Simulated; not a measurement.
This Al2O3 structure is the end of a relaxation. The cell was found from a structure generator's guess, not taken from experiment.

These are results of an electronic-structure code, DFT PBE, scalar-relativistic, plane waves, PAW, not measurements. Cutoff 420 eV, Γ-centred mesh, Gaussian smearing, no spin polarisation.

```xyz
5
Lattice="2.3585 1.3617 2.3860 -2.3585 1.3617 2.3860 0.0000 -2.7234 2.3860" Properties=species:S:1:pos:R:3 pbc="T T T"
Al    0.0000    0.0000    2.1429
Al    0.0000    0.0000    5.0150
O    -1.4285    0.0000    3.5789
O     0.7142   -1.2371    3.5789
O     0.7142    1.2371    3.5789
```

Energies over the elements count from the elements' standard structures at the same level (O₂ as a molecule), with no fitted energy shifts.

**Question.** What space group does it have?

**Answer.** R32 (No. 155). Conventional cell: a = 4.717 Å, c = 7.158 Å. Al has 3 O at 1.90 Å and 3 O at 2.03 Å; around O lie 2 Al at 1.90 Å and 2 Al at 2.03 Å.

**Question.** How far does it lie from the elements in energy?

**Answer.** −2.569 eV/atom. It lies below the elements, which doesn't yet make it stable against other compounds or structures.

**Question.** Is it a metal?

**Answer.** No, the gap on the 6×6×6 mesh is 3.37 eV.

**Question.** From what recipe could a structure generator have reached it?

**Answer.** One such recipe: 4-, 6-connected net, the two elements on its two kinds of vertex (R32, No. 155). Other recipes can lead to the same cell.

The last run used a 6×6×6 mesh for its 5-atom cell and Gaussian smearing of 0.02 eV. Kohn–Sham gaps at this level usually fall short of measured ones. A structure relaxed within its symmetry needn't be a true minimum.

Wall time of the runs with 5 atoms in the input, where recorded: PBE single point, 1.9 s; PBE cell relaxation (2 runs), 11 to 27 s each. They ran on one thread of Arm Neoverse V1. Launch command: `dft run input.yaml --threads 1 --pin off --max-ram 2560MiB --backend cpu --events-out ev --progress --plain --runs-dir out`. Each time covers all that its run computed. The hosts were shared, so the times are rough. The program was a development build.
